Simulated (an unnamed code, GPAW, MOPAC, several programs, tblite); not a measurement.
# What each method gives for MoSTe (Janus 2H monolayer)

MoSTe (Janus 2H monolayer), relaxed with r2SCAN in the unnamed code, was computed with several methods. The sheet's in-plane cell has a = 3.368 Å, b = 3.368 Å (γ = 120.0°), and its outermost atoms lie 3.35 Å apart along the normal. Mo has 3 S at 2.43 Å and 3 Te at 2.71 Å; S has 3 Mo at 2.43 Å; Te has 3 Mo at 2.71 Å. (Calculated; spin-unpolarised; the phase may be known or hypothetical.)

```
CELL_PARAMETERS angstrom
3.36756 0.00000 0.00000
-1.68378 2.91640 0.00000
0.00000 0.00000 31.05335
ATOMIC_POSITIONS crystal
Mo 0.33333 0.66667 0.29433
S 0.66667 0.33333 0.34149
Te 0.66667 0.33333 0.23366
```
The sheet repeats along a and b alone.

Gaps and times are for a single point on this cell. Times are rough, from shared hosts (Arm Neoverse V1), and each method has its own mesh and cell size. PM7 (MOPAC) and PM6 (MOPAC): levels, charges or heat of formation failed a check of plausibility, so no values are given. PM6 (MOPAC), PM7 (MOPAC), GFN1-xTB (tblite), GFN2-xTB (tblite) treat a cluster of cells at its zone centre, which samples few k points: where these miss a band edge, the gap comes out too large for that reason alone. Gaps from k meshes are read at a limited set of points (mesh, symmetry points, PBE's band edges), so each method's own least gap may be somewhat smaller. xTB and the PM methods were fitted mostly to molecules, and can miss a solid's gap by electronvolts. Minimal bases can be far off for gaps. GLLB-SC's gap includes the derivative discontinuity. d marks a direct gap, i an indirect one (no mark: not told apart).

```tsv
method	kind	gap (eV)	atoms computed	processor time
GFN1-xTB (tblite)	tight binding	0.73	27	–
GFN2-xTB (tblite)	tight binding	0.67	27	–
PM7 (MOPAC)	semi-empirical	–	27	–
light PBE (260 eV and a coarse mesh)	light plane-wave	0.96 i	3	4.6 s
PM6 (MOPAC)	semi-empirical	–	27	–
PBE	semilocal	0.96 i	3	17 s
PBE/single zeta (GPAW)	small basis	0.59 i	3	–
r2SCAN	semilocal	1.03 i	3	45 s
GLLB-SC (GPAW)	model potential	1.38	3	–
```

Against r2SCAN (1.03 eV) and with closed or daggered gaps left aside, the nearest gap at the points sampled is that of light PBE (260 eV and a coarse mesh) (-0.07 eV) and the farthest that of PBE/single zeta (GPAW) (-0.44 eV). r2SCAN is only a yardstick of convenience: semilocal gaps usually lie below measured ones, which GLLB-SC and hybrids aim to mend.

Spin-orbit coupling is left out, which matters wherever the heavy atoms make up the band edges.
